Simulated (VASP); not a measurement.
# Si2Ni in VASP: a series of runs, part 3 of 3

VASP 6.6.1. Earlier steps stand in the parts before.

### Step 6. Work function, PBE

Input file INCAR:

```
PREC = Accurate
ENCUT = 520
EDIFF = 1E-6
ISMEAR = 1
SIGMA = 0.1
LREAL = False
LASPH = True
NELM = 150
ALGO = Normal
ISIF = 2
LWAVE = False
LCHARG = True
GGA = PE
LVHAR = True
LVACPOTAV = True
KPAR = 2
```

Input file KPOINTS:

```
regular mesh
0
Gamma
  10 10 1
```

Input file POSCAR:

```
Si2Ni                                   
1.0
    3.8668983000      0.0000000000      0.0000000000
   -1.9334491000      3.3488322000      0.0000000000
    0.0000000000      0.0000000000     30.6252887400
  Si              Ni            
     4     2
Direct
     0.6666669999999968    0.3333330000000032    0.4280994112633844
     0.0000000000000000    0.0000000000000000    0.4728383888148167
     0.3333340000000007    0.6666659999999993    0.5271649111851863
     0.6666669999999968    0.3333330000000032    0.5719005887366158
     0.3333340000000007    0.6666659999999993    0.4503168218515196
     0.0000000000000000    0.0000000000000000    0.5496798781484774
```

Potentials or basis: VASP PAW PBE potentials, release 64 (Si, Ni).

Launch:

```sh
cat potpaw_PBE.64/Si/POTCAR potpaw_PBE.64/Ni/POTCAR > POTCAR
mpirun -np 2 vasp_std > vasp.out
```

OUTCAR:

```text
PREC = Accurate
   ENCUT = 520
   EDIFF = 1E-6
   ISMEAR = 1
   LREAL = False
   LASPH = True
   NELM = 150
   ISIF = 2
   GGA = PE

 ion  position               nearest neighbor table
   1  0.667  0.333  0.428-   5 2.33   5 2.33   5 2.33   2 2.62   2 2.62   2 2.62
   2  0.000  0.000  0.473-   5 2.34   5 2.34   5 2.34   6 2.35   1 2.62   1 2.62   1 2.62   3 2.78
                             3 2.78   3 2.78
   3  0.333  0.667  0.527-   6 2.34   6 2.34   6 2.34   5 2.35   4 2.62   4 2.62   4 2.62   2 2.78
                             2 2.78   2 2.78
   4  0.667  0.333  0.572-   6 2.33   6 2.33   6 2.33   3 2.62   3 2.62   3 2.62
   5  0.333  0.667  0.450-   1 2.33   1 2.33   1 2.33   2 2.34   2 2.34   2 2.34   3 2.35
   6  0.000  0.000  0.550-   4 2.33   4 2.33   4 2.33   3 2.34   3 2.34   3 2.34   2 2.35

  LATTYP: Found a hexagonal cell.
 ALAT       =     3.8668983000
 C/A-ratio  =     7.9198588543

  Lattice vectors:

 A1 = (   3.8668983000,   0.0000000000,   0.0000000000)
 A2 = (  -1.9334491000,   3.3488322000,   0.0000000000)
 A3 = (   0.0000000000,   0.0000000000,  30.6252887400)

Analysis of symmetry for initial positions (statically):
=====================================================================
 Subroutine PRICEL returns:
 Original cell was already a primitive cell.

 Routine SETGRP: Setting up the symmetry group for a
 hexagonal supercell.

 Subroutine GETGRP returns: Found 12 space group operations
 (whereof  6 operations were pure point group operations)
 out of a pool of 24 trial point group operations.

The static configuration has the point symmetry C_3v.
 The point group associated with its full space group is D_3d.

Analysis of symmetry for dynamics (positions and initial velocities):
=====================================================================
 Subroutine PRICEL returns:
 Original cell was already a primitive cell.

 Routine SETGRP: Setting up the symmetry group for a
 hexagonal supercell.

 Subroutine GETGRP returns: Found 12 space group operations
 (whereof  6 operations were pure point group operations)
 out of a pool of 24 trial point group operations.

The dynamic configuration has the point symmetry C_3v.
 The point group associated with its full space group is D_3d.

 Subroutine INISYM returns: Found 12 space group operations
 (whereof  6 operations are pure point group operations),
 and found     1 'primitive' translations

----------------------------------------------------------------------------------------

                                     Primitive cell

  volume of cell :     396.5850

  direct lattice vectors                    reciprocal lattice vectors
     3.866898300  0.000000000  0.000000000     0.258605198  0.149305775  0.000000000
    -1.933449100  3.348832200  0.000000000     0.000000000  0.298611558  0.000000000
     0.000000000  0.000000000 30.625288740     0.000000000  0.000000000  0.032652753

  length of vectors
     3.866898300  3.866898308 30.625288740     0.298611558  0.298611558  0.032652753

  position of ions in fractional coordinates (direct lattice)
     0.666667000  0.333333000  0.428099411
     0.000000000  0.000000000  0.472838389
     0.333334000  0.666666000  0.527164911
[... 48 lines left out ...]
  0.200000  0.100000  0.000000     12.000000
  0.300000  0.100000  0.000000     12.000000
  0.400000  0.100000  0.000000     12.000000
  0.200000  0.200000  0.000000      6.000000
  0.300000  0.200000  0.000000     12.000000
  0.400000  0.200000  0.000000      6.000000
  0.300000  0.300000  0.000000      6.000000
   k-points           NKPTS =     14   k-points in BZ     NKDIM =     14   number of bands    NBANDS=     22
   number of dos      NEDOS =    301   number of ions     NIONS =      6
   total plane-waves  NPLWV = 216000
   dimension x,y,z NGX =    30 NGY =   30 NGZ =  240
   dimension x,y,z NGXF=    60 NGYF=   60 NGZF=  480
   ions per type =               4   2
   NGX,Y,Z   is equivalent  to a cutoff of  12.90, 12.90, 13.03 a.u.
   NGXF,Y,Z  is equivalent  to a cutoff of  25.80, 25.80, 26.06 a.u.
 SYSTEM =  unknown system
   PREC   = accura    normal or accurate (medium, high low for compatibility)
   ISTART =      0    job   : 0-new  1-cont  2-samecut
   ICHARG =      2    charge: 1-file 2-atom 10-const
   ISPIN  =      1    spin polarized calculation?
   LNONCOLLINEAR =      F non collinear calculations
   LSORBIT =      F    spin-orbit coupling
   LASPH  =      T    aspherical Exc in radial PAW
   ENCUT  =  520.0 eV  38.22 Ry    6.18 a.u.   7.19  7.19 56.94*2*pi/ulx,y,z
   NELM   =    150;   NELMIN=  2; NELMDL= -5     # of ELM steps
   EDIFF  = 0.1E-05   stopping-criterion for ELM
   LREAL  =      F    real-space projection
   EDIFFG = 0.1E-04   stopping-criterion for IOM
   NSW    =      0    number of steps for IOM
   IBRION =     -1    ionic relax: 0-MD 1-quasi-New 2-CG
   NFREE  =      0    steps in history (QN), initial steepest desc. (CG)
   ISIF   =      2    stress and relaxation
   ISYM   =      2    0-nonsym 1-usesym 2-fastsym
   POTIM  = 0.5000    time-step for ionic-motion
   TEBEG  =    0.0;   TEEND  =   0.0 temperature during run
   PSTRESS=    0.0 pullay stress
   NELECT =      36.0000    total number of electrons
   NUPDOWN=      -1.0000    fix difference up-down
   EMIN   =  10.00;   EMAX   =-10.00  energy-range for DOS
   EFERMI =   0.00;   METHOD = LEGACY
   ISMEAR =     1;   SIGMA  =   0.10  broadening in eV -4-tet -1-fermi 0-gaus
   EFERMI_NEDOS =   21; number of points for ismear=-14 and -15
   IALGO  =     38    algorithm
   IMIX   =      4    mixing-type and parameters
     AMIX     =   0.40;   BMIX     =  1.00
     AMIX_MAG =   1.60;   BMIX_MAG =  1.00
  volume/ion in A,a.u.               =      66.10       446.05
  Fermi-wavevector in a.u.,A,eV,Ry     =   0.735750  1.390366  7.365214  0.541328
  Thomas-Fermi vector in A             =   1.829022
   LORBIT       =      0    0 simple, 1 ext, 2 COOP (PROOUT), +10 PAW based schemes
   GGA     = PE    functional components
   LHFCALC =     F    Hartree Fock is set to
   AEXX    =    0.0000 exact exchange contribution
   IVDW    =     0    specifies the selected vdW correction
   LEPSILON=     F    determine dielectric tensor
   LRPA    =     F    only Hartree local field effects (RPA)
 non-spin polarized calculation
 Methfessel and Paxton  Order N= 1 SIGMA  =   0.10
  energy-cutoff  :      520.00
  volume of cell :      396.59
 maximum number of plane-waves:     10729
 NGX is ok and might be reduce to    30
   NGX = 15   NGY = 15   NGZ =113

 number of electron      36.0000009 magnetization

 Free energy of the ion-electron system (eV)
  ---------------------------------------------------
  ext. energy  EPLUGINS =         0.00000000
  ---------------------------------------------------
  free energy    TOTEN  =       -33.05282760 eV

  energy without entropy =      -33.04807602  energy(sigma->0) =      -33.05124374

 E-fermi :  -1.6075     XC(G=0):  -2.9274

 val. band max:       -1.6245960185   @ k =   0.2000  -0.0000   0.0000
 cond. band min:      -1.5742832706   @ k =   0.4000   0.1000   0.0000
 fundamental gap:      0.0503127479
 Fermi energy:        -1.6074571744

 k-point     1 :       0.0000    0.0000    0.0000
  band No.  band energies     occupation
      1     -14.4734      2.00000
      2     -12.6644      2.00000
      3      -8.9095      2.00000
      4      -6.3143      2.00000
      5      -6.3143      2.00000
      6      -6.1368      2.00000
[... 339 lines left out ...]
     21       1.1878      0.00000
     22       1.8141      0.00000

------------------------ aborting loop because EDIFF is reached ----------------------------------------

  FORCE on cell =-STRESS in cart. coord.  units (eV):
  Direction    XX          YY          ZZ          XY          YZ          ZX
  --------------------------------------------------------------------------------------
  -------------------------------------------------------------------------------------
  Total       -1.9660001     -1.9660001     -0.0062632     -0.0000000      0.0000000      0.0000000
  in kB       -7.9425102     -7.9425104     -0.0253028     -0.0000001      0.0000000      0.0000000
  external PRESSURE =      -5.3034411 kB  Pullay stress =       0.0000000 kB

 VOLUME and BASIS-vectors are now :
 -----------------------------------------------------------------------------
  energy-cutoff  :      520.00
  volume of cell :      396.59
      direct lattice vectors                 reciprocal lattice vectors
     3.866898300  0.000000000  0.000000000     0.258605198  0.149305775  0.000000000
    -1.933449100  3.348832200  0.000000000     0.000000000  0.298611558  0.000000000
     0.000000000  0.000000000 30.625288740     0.000000000  0.000000000  0.032652753

 POSITION                                       TOTAL-FORCE (eV/Angst)
 -----------------------------------------------------------------------------------
      1.93345      1.11628     13.11067        -0.000000     -0.000000      0.013646
      0.00000      0.00000     14.48081         0.000000     -0.000000     -0.019302
      0.00000      2.23255     16.14458        -0.000000      0.000000      0.019302
      1.93345      1.11628     17.51462        -0.000000      0.000000     -0.013646
      0.00000      2.23255     13.79108         0.000000     -0.000000     -0.012421
      0.00000      0.00000     16.83410        -0.000000      0.000000      0.012421
 -----------------------------------------------------------------------------------
    total drift:                               -0.000143      0.000083      0.010805

  FREE ENERGIE OF THE ION-ELECTRON SYSTEM (eV)
  ---------------------------------------------------
  free  energy   TOTEN  =       -33.0528275998 eV

  energy  without entropy=      -33.0480760235  energy(sigma->0) =      -33.05124374
```

Run time: 2.3 min. Hardware: 2 MPI ranks of Intel Xeon 6975P-C (Granite Rapids), shared host; peak memory 0.51 GiB.

What came out:

```
Free energy            : -33.0528 eV
Largest force          : 0.019 eV/Å
Band gap on the k mesh : none (metal or under the smearing width)
```

Forces on the atoms (eV/Å):
```
Si   0.000  0.000  0.014
Si   0.000  0.000 -0.019
Si   0.000  0.000  0.019
Si   0.000  0.000 -0.014
Ni   0.000  0.000 -0.012
Ni   0.000  0.000  0.012
```

Levels at points of the mesh, in eV from the Fermi level:
| k point | band 14 | band 15 | band 16 | band 17 | band 18 | band 19 | band 20 | band 21 | band 22 |
| --- | --- | --- | --- | --- | --- | --- | --- | --- | --- |
| (0.00, 0.00, 0.00) | -1.93 | -0.05 | -0.05 | 1.19 | 1.24 | 1.47 | 1.47 | 1.79 | 2.29 |
| (0.50, 0.00, 0.00) | -2.74 | -2.66 | -2.02 | -1.87 | -1.40 | -0.03 | 0.54 | 1.57 | 2.22 |

Spin polarisation is off, so any magnetic state and its effect on volume and gap are missing.

### Step 7. Overview

| level | k mesh | dipole correction | mesh quality | gap on the mesh (eV) | largest force (eV/Å) | work function (eV) |
| --- | --- | --- | --- | --- | --- | --- |
| PBE | 10 × 10 × 1 | yes | not flagged | none | 0.02 | 4.54 |
| PBE+D3(BJ) | 10 × 10 × 1 | yes | not flagged | none | 0.13 | 4.54 |
| PBE | 15 × 15 × 1 | yes | not flagged | none | 0.01 | 4.55 |
| PBE | 3 × 3 × 1 | yes | coarse | none | 0.24 | 4.48 |
| PBE | 10 × 10 × 1 | no | not flagged | none | 0.02 | - |

Alike in all rows: task work function; potentials or basis VASP PAW PBE potentials, release 64 (Si, Ni); no spin polarisation; cell as given; cutoff (eV) 520; smearing methfessel-paxton 0.1 eV.

Caveats: some runs use coarse meshes.

Total energies depend on the potentials used, so only differences within one code and one set of settings carry meaning.
